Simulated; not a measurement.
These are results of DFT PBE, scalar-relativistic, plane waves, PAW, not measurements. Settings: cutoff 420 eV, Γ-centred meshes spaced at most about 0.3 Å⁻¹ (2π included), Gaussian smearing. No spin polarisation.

These are static total energies at zero pressure.

Compare these two cells of ScAl5N6, each relaxed at this level.

A.

```xyz
12
Lattice="2.0982 -6.1727 0.0000 2.0982 6.1727 0.0000 0.0000 0.0000 4.1918" Properties=species:S:1:pos:R:3 pbc="T T T"
Sc    0.0000    0.0000    0.0000
Al    2.0982   -2.0647    0.0000
Al    2.0982    4.0841    2.0959
Al    2.0982    2.0647    0.0000
Al    2.0982    0.0000    2.0959
Al    2.0982   -4.0841    2.0959
N     2.0982    2.0447    2.0959
N     2.0982   -4.0199    0.0000
N     0.0000    0.0000    2.0959
N     2.0982    4.0199    0.0000
N     2.0982    0.0000    0.0000
N     2.0982   -2.0447    2.0959
```

B.

```xyz
12
Lattice="2.9371 0.0000 0.0000 -1.4686 2.5436 0.0000 0.0000 0.0000 14.3781" Properties=species:S:1:pos:R:3 pbc="T T T"
Sc    0.0000    0.0000    0.0000
Al    0.0000    1.6958   11.8801
Al    1.4686    0.8479    9.5326
Al    0.0000    0.0000    7.1891
Al    0.0000    1.6958    4.8455
Al    1.4686    0.8479    2.4981
N     1.4686    0.8479   13.0202
N     0.0000    0.0000   10.7029
N     0.0000    1.6958    8.3606
N     1.4686    0.8479    6.0175
N     0.0000    0.0000    3.6752
N     0.0000    1.6958    1.3580
```

Problem. Which arrangement of the elements on these sites is preferred, and by what margin?

Solution. B is lower, by 41 meV/atom. The two share one framework of sites and differ in which element sits where. A has Sc and Al ordered on rock salt sites, space group Cmmm (No. 65), 9.0 Å³/atom and a gap of 2.17 eV on its mesh; B has Sc and Al ordered on rock salt sites, space group P-3m1 (No. 164), 9.0 Å³/atom and a gap of 1.19 eV. Counting N atoms around Al and Sc (those within 1.25 times the shortest such distance or 1.15 times the sum of covalent radii, 1.27 where that leaves under three), A and B both have Sc 6, Al 6. Both come from invented guesses.

Kohn–Sham gaps at this level usually fall short of measured ones. Cells relaxed within their symmetry can be saddle points.
